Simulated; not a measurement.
Method: DFT PBE, scalar-relativistic, plane waves, PAW. All cells share a 420 eV cutoff and Γ-centred k meshes spaced at most about 0.3 Å⁻¹ (about 0.25 or finer for metals, 2π included). No spin polarisation.

Temperature and zero-point effects are left out.

Compare these two cells of Al2In3Sb2P, each relaxed at this level.

A.

```xyz
8
Lattice="3.3950 -1.8210 0.0000 3.3950 1.8210 0.0000 -0.1569 0.0000 15.6334" Properties=species:S:1:pos:R:3 pbc="T T T"
Al    2.0789    0.0000   14.2702
Al    4.5543    0.0000    1.3632
In    2.0694    0.0000   10.1112
In   -0.0784    0.0000    7.8167
In    4.5638    0.0000    5.5222
Sb    2.3997    0.0000    3.2877
Sb    4.2335    0.0000   12.3457
P     0.0000    0.0000    0.0000
```

B.

```xyz
8
Lattice="-2.8666 2.8666 6.1823 2.8666 -2.8666 6.1823 2.8666 2.8666 -6.1823" Properties=species:S:1:pos:R:3 pbc="T T T"
Al    0.0000    0.0000    3.7503
Al    0.0000    0.0000    8.6143
In    0.0000    0.0000    0.0000
In    0.0000    2.8666    0.0000
In    2.8666    0.0000    0.0000
Sb    0.0000    2.8666    3.0911
Sb    2.8666    0.0000    3.0911
P     0.0000    0.0000    6.1823
```

Task: Which form is favoured at zero pressure, and by what margin per atom?

Result: A is lower, by 75 meV/atom. A has space group C2/m (No. 12), 24.2 Å³/atom and no gap on its mesh; B has space group I4/mmm (No. 139), 25.4 Å³/atom and no gap. Counting P or Sb atoms around Al and In (for each partner element, those within 1.25 times its shortest distance or 1.15 times the sum of covalent radii, where it is the nearest in units of that sum or under 1.3; the shortest distance is added where it exceeds 1.18 times the sum of covalent radii; a slash parts the counts of unlike sites), A has Al 6, In 3/6 from 5.0 Å and B has Al 5, In 4/8 from 4.2 Å. The denser one is the lower, and pressure would at first widen the difference. In A, Al is surrounded by 3 P at 2.55–2.62 Å and 3 Sb at 2.89–2.93 Å; around In on a site of symmetry m lie 3 Sb at 3.11–3.13 Å and 3 In at 3.14–3.18 Å; Sb has 3 Al at 2.89–2.93 Å and 3 In at 3.11–3.13 Å; around P lie 6 Al at 2.55–2.62 Å; 1 more site not described. In B, Al is surrounded by 1 P at 2.43 Å and 4 Sb at 2.94 Å; In on a site of symmetry 4/mmm is surrounded by 4 In at 2.87 Å; around Sb lie 4 Al at 2.94 Å and 2 In at 3.09 Å; P is surrounded by 2 Al at 2.43 Å and 4 In at 2.87 Å; 1 more site not described. Origin: A, invented, then shaken at random and relaxed again; B, invented. The lowest form computed isn't among them: it has space group P-4m2 (No. 115), 30.2 Å³/atom and lies 78 meV/atom below the best shown.

Spin–orbit coupling, which can matter for Sb, is left out. Cells relaxed within their symmetry can be saddle points. Some structure types and database cells were kept out of the candidates from the start, so a known form may be missing.
